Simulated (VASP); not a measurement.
# CaSe in VASP: work function with PBE+D3(BJ)

Aim: the work function of CaSe with PBE+D3(BJ).

All numbers are computed with VASP 6.6.1; they aren't measurements. Logs are shortened: lines on timing, memory, paths and dates and some standing lists are left out, and cuts for length are marked.

## 1. The structure

The cell holds a slab with vacuum, 12 atoms: a = 4.156 Å, b = 4.156 Å, c = 28.693 Å, α = 90.00°, β = 90.00°, γ = 90.00°.

The cell was built by a generator and needn't be a form met in nature.

## 2. Work function, PBE+D3(BJ)

The input, INCAR:

```
  PREC = Accurate
  ENCUT = 520
  EDIFF = 1E-6
  ISMEAR = 0
  SIGMA = 0.03
  LREAL = False
  LASPH = True
  NELM = 100
  ALGO = Normal
  ISIF = 2
  LWAVE = False
  LCHARG = True
  LDIPOL = True
  IDIPOL = 3
  DIPOL = 0.5 0.5 0.500
  GGA = PE
  IVDW = 12
  LVHAR = True
  LVACPOTAV = True
  KPAR = 4
```

The input, KPOINTS:

```
Automatic mesh
0
Gamma
  6 6 1
```

The input, POSCAR:

```
CaSe                                    
1.0
    4.1557372200      0.0000000000      0.0000000000
    0.0000000000      4.1557372200      0.0000000000
    0.0000000000      0.0000000000     28.6927500000
  Ca              Se            
     6     6
Direct
     0.0000000000000000    0.0000000000000000    0.2465325290282260
     0.5000000000000000    0.5000000000000000    0.3454267149643934
     0.0000000000000000    0.0000000000000000    0.4491356446288765
     0.5000000000000000    0.5000000000000000    0.5508643553711234
     0.0000000000000000    0.0000000000000000    0.6545732850356066
     0.5000000000000000    0.5000000000000000    0.7534674709717740
     0.5000000000000000    0.5000000000000000    0.2416267708569935
     0.0000000000000000    0.0000000000000000    0.3469608221777111
     0.5000000000000000    0.5000000000000000    0.4484408908882624
     0.0000000000000000    0.0000000000000000    0.5515591091117377
     0.5000000000000000    0.5000000000000000    0.6530391778222890
     0.0000000000000000    0.0000000000000000    0.7583732291430066
```

Potentials or basis: VASP PAW PBE potentials, release 64 (Ca_sv, Se).

On the command line:

```
$ cat potpaw_PBE.64/Ca_sv/POTCAR potpaw_PBE.64/Se/POTCAR > POTCAR
$ mpirun -np 4 vasp_std > vasp.out
```

OUTCAR:

```text
PREC = Accurate
   ENCUT = 520
   EDIFF = 1E-6
   ISMEAR = 0
   LREAL = False
   LASPH = True
   NELM = 100
   ISIF = 2
   GGA = PE
   IVDW = 12
 IVDW          = 12

 ion  position               nearest neighbor table
   1  0.000  0.000  0.247-   8 2.88   7 2.94   7 2.94   7 2.94   7 2.94
   2  0.500  0.500  0.345-   8 2.94   8 2.94   8 2.94   8 2.94   9 2.96   7 2.98
   3  0.000  0.000  0.449-   8 2.93   9 2.94   9 2.94   9 2.94   9 2.94  10 2.94
   4  0.500  0.500  0.551-  11 2.93  10 2.94  10 2.94  10 2.94  10 2.94   9 2.94
   5  0.000  0.000  0.655-  11 2.94  11 2.94  11 2.94  11 2.94  10 2.96  12 2.98
   6  0.500  0.500  0.753-  11 2.88  12 2.94  12 2.94  12 2.94  12 2.94
   7  0.500  0.500  0.242-   1 2.94   1 2.94   1 2.94   1 2.94   2 2.98
   8  0.000  0.000  0.347-   1 2.88   3 2.93   2 2.94   2 2.94   2 2.94   2 2.94
   9  0.500  0.500  0.448-   3 2.94   3 2.94   3 2.94   3 2.94   4 2.94   2 2.96
  10  0.000  0.000  0.552-   4 2.94   4 2.94   4 2.94   4 2.94   3 2.94   5 2.96
  11  0.500  0.500  0.653-   6 2.88   4 2.93   5 2.94   5 2.94   5 2.94   5 2.94
  12  0.000  0.000  0.758-   6 2.94   6 2.94   6 2.94   6 2.94   5 2.98

  LATTYP: Found a simple tetragonal cell.
 ALAT       =     4.1557372200
 C/A-ratio  =     6.9043706281

  Lattice vectors:

 A1 = (   4.1557372200,   0.0000000000,   0.0000000000)
 A2 = (   0.0000000000,   4.1557372200,   0.0000000000)
 A3 = (   0.0000000000,   0.0000000000,  28.6927500000)

Analysis of symmetry for initial positions (statically):
=====================================================================
 Subroutine PRICEL returns:
 Original cell was already a primitive cell.

 Routine SETGRP: Setting up the symmetry group for a
 simple tetragonal supercell.

 Subroutine GETGRP returns: Found 16 space group operations
 (whereof  8 operations were pure point group operations)
 out of a pool of 16 trial point group operations.

The static configuration has the point symmetry C_4v.
 The point group associated with its full space group is D_4h.

Analysis of symmetry for dynamics (positions and initial velocities):
=====================================================================
 Subroutine PRICEL returns:
 Original cell was already a primitive cell.

 Routine SETGRP: Setting up the symmetry group for a
 simple tetragonal supercell.

 Subroutine GETGRP returns: Found 16 space group operations
 (whereof  8 operations were pure point group operations)
 out of a pool of 16 trial point group operations.

The dynamic configuration has the point symmetry C_4v.
 The point group associated with its full space group is D_4h.

 Subroutine INISYM returns: Found 16 space group operations
 (whereof  8 operations are pure point group operations),
 and found     1 'primitive' translations

----------------------------------------------------------------------------------------

                                     Primitive cell

  volume of cell :     495.5281

  direct lattice vectors                    reciprocal lattice vectors
     4.155737220  0.000000000  0.000000000     0.240631192  0.000000000  0.000000000
     0.000000000  4.155737220  0.000000000     0.000000000  0.240631192  0.000000000
     0.000000000  0.000000000 28.692750000     0.000000000  0.000000000  0.034852010

  length of vectors
     4.155737220  4.155737220 28.692750000     0.240631192  0.240631192  0.034852010

  position of ions in fractional coordinates (direct lattice)
     0.000000000  0.000000000  0.246532529
     0.500000000  0.500000000  0.345426715
     0.000000000  0.000000000  0.449135645
     0.500000000  0.500000000  0.550864355
     0.000000000  0.000000000  0.654573285
     0.500000000  0.500000000  0.753467471
     0.500000000  0.500000000  0.241626771
     0.000000000  0.000000000  0.346960822
     0.500000000  0.500000000  0.448440891
     0.000000000  0.000000000  0.551559109
     0.500000000  0.500000000  0.653039178
     0.000000000  0.000000000  0.758373229

  ion indices of the primitive-cell ions
   primitive index   ion index
                 1           1
                 2           2
                 3           3
                 4           4
                 5           5
                 6           6
                 7           7
                 8           8
                 9           9
                10          10
                11          11
                12          12

----------------------------------------------------------------------------------------

 KPOINTS: Automatic mesh

Automatic generation of k-mesh.
 Grid dimensions read from file:
 generate k-points for:    6    6    1

 Generating k-lattice:

  Cartesian coordinates                     Fractional coordinates (reciprocal lattice)
     0.040105199  0.000000000  0.000000000     0.166666667  0.000000000  0.000000000
     0.000000000  0.040105199  0.000000000     0.000000000  0.166666667  0.000000000
     0.000000000  0.000000000  0.034852010     0.000000000  0.000000000  1.000000000

  Length of vectors
     0.040105199  0.040105199  0.034852010

  Shift w.r.t. Gamma in fractional coordinates (k-lattice)
     0.000000000  0.000000000  0.000000000

 Subroutine IBZKPT returns following result:
 ===========================================

 Found     10 irreducible k-points:

 Following reciprocal coordinates:
            Coordinates               Weight
  0.000000  0.000000  0.000000      1.000000
  0.166667  0.000000  0.000000      4.000000
  0.333333  0.000000  0.000000      4.000000
  0.500000  0.000000  0.000000      2.000000
  0.166667  0.166667  0.000000      4.000000
  0.333333  0.166667  0.000000      8.000000
  0.500000  0.166667  0.000000      4.000000
  0.333333  0.333333  0.000000      4.000000
  0.500000  0.333333  0.000000      4.000000
  0.500000  0.500000  0.000000      1.000000
   k-points           NKPTS =     10   k-points in BZ     NKDIM =     10   number of bands    NBANDS=     57
   number of dos      NEDOS =    301   number of ions     NIONS =     12
   total plane-waves  NPLWV = 221184
   dimension x,y,z NGX =    32 NGY =   32 NGZ =  216
   dimension x,y,z NGXF=    64 NGYF=   64 NGZF=  432
   ions per type =               6   6
   NGX,Y,Z   is equivalent  to a cutoff of  12.80, 12.80, 12.52 a.u.
   NGXF,Y,Z  is equivalent  to a cutoff of  25.60, 25.60, 25.03 a.u.
 SYSTEM =  unknown system
   PREC   = accura    normal or accurate (medium, high low for compatibility)
   ISTART =      0    job   : 0-new  1-cont  2-samecut
   ICHARG =      2    charge: 1-file 2-atom 10-const
   ISPIN  =      1    spin polarized calculation?
   LNONCOLLINEAR =      F non collinear calculations
   LSORBIT =      F    spin-orbit coupling
   LASPH  =      T    aspherical Exc in radial PAW
   ENCUT  =  520.0 eV  38.22 Ry    6.18 a.u.   7.73  7.73 53.35*2*pi/ulx,y,z
   NELM   =    100;   NELMIN=  2; NELMDL= -5     # of ELM steps
   EDIFF  = 0.1E-05   stopping-criterion for ELM
   LREAL  =      F    real-space projection
   EDIFFG = 0.1E-04   stopping-criterion for IOM
   NSW    =      0    number of steps for IOM
   IBRION =     -1    ionic relax: 0-MD 1-quasi-New 2-CG
   NFREE  =      0    steps in history (QN), initial steepest desc. (CG)
   ISIF   =      2    stress and relaxation
   ISYM   =      2    0-nonsym 1-usesym 2-fastsym
   POTIM  = 0.5000    time-step for ionic-motion
   TEBEG  =    0.0;   TEEND  =   0.0 temperature during run
   PSTRESS=    0.0 pullay stress
   NELECT =      96.0000    total number of electrons
   NUPDOWN=      -1.0000    fix difference up-down
   EMIN   =  10.00;   EMAX   =-10.00  energy-range for DOS
   EFERMI =   0.00;   METHOD = LEGACY
   ISMEAR =     0;   SIGMA  =   0.03  broadening in eV -4-tet -1-fermi 0-gaus
   EFERMI_NEDOS =   21; number of points for ismear=-14 and -15
   IALGO  =     38    algorithm
   IMIX   =      4    mixing-type and parameters
     AMIX     =   0.40;   BMIX     =  1.00
     AMIX_MAG =   1.60;   BMIX_MAG =  1.00
  volume/ion in A,a.u.               =      41.29       278.67
  Fermi-wavevector in a.u.,A,eV,Ry     =   0.947274  1.790089 12.208899  0.897329
  Thomas-Fermi vector in A             =   2.075352
   LORBIT       =      0    0 simple, 1 ext, 2 COOP (PROOUT), +10 PAW based schemes
   GGA     = PE    functional components
   LHFCALC =     F    Hartree Fock is set to
   AEXX    =    0.0000 exact exchange contribution
   IVDW    =    12    specifies the selected vdW correction
   LEPSILON=     F    determine dielectric tensor
   LRPA    =     F    only Hartree local field effects (RPA)
 non-spin polarized calculation
 Gauss-broadening in eV      SIGMA  =   0.03
  energy-cutoff  :      520.00
  volume of cell :      495.53
 maximum number of plane-waves:     13388
 NGX is ok and might be reduce to    32
   NGX = 15   NGY = 15   NGZ =107

 dipolmoment           0.000000      0.000000      0.000000 electrons x Angstroem

 number of electron      96.0000025 magnetization

 dipolmoment           0.000000      0.000000     -0.000000 electrons x Angstroem

 Free energy of the ion-electron system (eV)
  ---------------------------------------------------
  ext. energy  EPLUGINS =         0.00000000
  ---------------------------------------------------
  free energy    TOTEN  =       -56.08128357 eV

  energy without entropy =      -56.08128357  energy(sigma->0) =      -56.08128357

 E-fermi :   0.0062     XC(G=0):  -6.1290

 val. band max:       -0.2560337749   @ k =   0.0000   0.0000   0.0000
 cond. band min:       1.8135836493   @ k =   0.0000   0.0000   0.0000
 fundamental gap:      2.0696174242
 Fermi energy:         0.0061678208

 k-point     1 :       0.0000    0.0000    0.0000
  band No.  band energies     occupation
      1     -40.1772      2.00000
      2     -40.1772      2.00000
      3     -39.9143      2.00000
      4     -39.9093      2.00000
      5     -39.8979      2.00000
      6     -39.8977      2.00000
[... 49 lines left out ...]
     56       3.3652      0.00000
     57       3.6189      0.00000

 k-point     2 :       0.1667    0.0000    0.0000
  band No.  band energies     occupation
      1     -40.1766      2.00000
      2     -40.1766      2.00000
      3     -39.9133      2.00000
      4     -39.9089      2.00000
      5     -39.8973      2.00000
      6     -39.8972      2.00000
[... 49 lines left out ...]
     56       3.6434      0.00000
     57       3.7548      0.00000

 k-point     3 :       0.3333    0.0000    0.0000
  band No.  band energies     occupation
      1     -40.1754      2.00000
      2     -40.1754      2.00000
      3     -39.9109      2.00000
      4     -39.9083      2.00000
      5     -39.8962      2.00000
      6     -39.8962      2.00000
[... 354 lines left out ...]
      1     -40.1730      2.00000
      2     -40.1730      2.00000
      3     -39.9070      2.00000
      4     -39.9070      2.00000
      5     -39.8938      2.00000
      6     -39.8938      2.00000
[... 49 lines left out ...]
     56       4.4915      0.00000
     57       4.6433      0.00000

 k-point    10 :       0.5000    0.5000    0.0000
  band No.  band energies     occupation
      1     -40.1724      2.00000
      2     -40.1724      2.00000
      3     -39.9064      2.00000
      4     -39.9064      2.00000
      5     -39.8932      2.00000
      6     -39.8932      2.00000
[... 49 lines left out ...]
     56       4.5312      0.00000
     57       4.6049      0.00000

------------------------ aborting loop because EDIFF is reached ----------------------------------------

 Edisp (eV)   -3.75684

 E8    (eV) :    -1.7572

  FORCE on cell =-STRESS in cart. coord.  units (eV):
  Direction    XX          YY          ZZ          XY          YZ          ZX
  --------------------------------------------------------------------------------------
  -------------------------------------------------------------------------------------
  Total      -1.62243    -1.62243    -0.07150     0.00000     0.00000    -0.00000
  in kB      -5.24574    -5.24574    -0.23117     0.00000     0.00000    -0.00000
  external pressure =       -3.57 kB  Pullay stress =        0.00 kB

 VOLUME and BASIS-vectors are now :
 -----------------------------------------------------------------------------
  energy-cutoff  :      520.00
  volume of cell :      495.53
      direct lattice vectors                 reciprocal lattice vectors
     4.155737220  0.000000000  0.000000000     0.240631192  0.000000000  0.000000000
     0.000000000  4.155737220  0.000000000     0.000000000  0.240631192  0.000000000
     0.000000000  0.000000000 28.692750000     0.000000000  0.000000000  0.034852010

 POSITION                                       TOTAL-FORCE (eV/Angst)
 -----------------------------------------------------------------------------------
      0.00000      0.00000      7.07370        -0.000000     -0.000000      0.005894
      2.07787      2.07787      9.91124         0.000000      0.000000     -0.001684
      0.00000      0.00000     12.88694        -0.000000     -0.000000      0.003489
      2.07787      2.07787     15.80581         0.000000     -0.000000     -0.003489
      0.00000      0.00000     18.78151        -0.000000     -0.000000      0.001684
      2.07787      2.07787     21.61905         0.000000      0.000000     -0.005894
      2.07787      2.07787      6.93294         0.000000      0.000000     -0.004359
      0.00000      0.00000      9.95526        -0.000000     -0.000000     -0.006074
      2.07787      2.07787     12.86700         0.000000     -0.000000      0.003913
      0.00000      0.00000     15.82575        -0.000000      0.000000     -0.003913
      2.07787      2.07787     18.73749        -0.000000      0.000000      0.006074
      0.00000      0.00000     21.75981        -0.000000     -0.000000      0.004359
 -----------------------------------------------------------------------------------
    total drift:                                0.000000     -0.000000      0.000000

  FREE ENERGIE OF THE ION-ELECTRON SYSTEM (eV)
  ---------------------------------------------------
  free  energy   TOTEN  =       -59.8381264851 eV

  energy  without entropy=      -59.8381264851  energy(sigma->0) =      -59.83812649

 vacuum level on the upper side and lower side of the slab         4.498         4.498
```

Wall time 3.5 min (4 MPI ranks of Intel Xeon Platinum 8259CL at 2.50GHz (Skylake/Cascade Lake), shared host); peak memory 0.64 GiB.

What came out:

- Free energy: -59.8381 eV
- Largest force: 0.006 eV/Å
- Band gap on the k mesh: 2.07 eV, direct
- Dispersion energy per atom: -0.313 eV
- Ionisation potential of the upper face: 4.75 eV

Forces in eV/Å, atoms in the order of the input:
```
Ca   0.000  0.000  0.006
Ca   0.000  0.000 -0.002
Ca   0.000  0.000  0.003
Ca   0.000  0.000 -0.003
Ca   0.000  0.000  0.002
Ca   0.000  0.000 -0.006
Se   0.000  0.000 -0.004
Se   0.000  0.000 -0.006
Se   0.000  0.000  0.004
Se   0.000  0.000 -0.004
Se   0.000  0.000  0.006
Se   0.000  0.000  0.004
```

Levels at points of the mesh, in eV from the valence-band top:
| k point | band 44 | band 45 | band 46 | band 47 | band 48 | band 49 | band 50 | band 51 | band 52 | band 53 |
| --- | --- | --- | --- | --- | --- | --- | --- | --- | --- | --- |
| (0.00, 0.00, 0.00) | -0.28 | -0.10 | -0.10 | 0.00 | 0.00 | 2.07 | 2.25 | 2.55 | 2.96 | 3.13 |
| (0.50, 0.00, 0.00) | -1.17 | -0.94 | -0.94 | -0.90 | -0.90 | 4.01 | 4.01 | 4.53 | 4.53 | 4.62 |
| (0.50, 0.50, 0.00) | -1.20 | -1.05 | -1.05 | -0.55 | -0.55 | 2.22 | 2.22 | 2.81 | 2.81 | 3.71 |
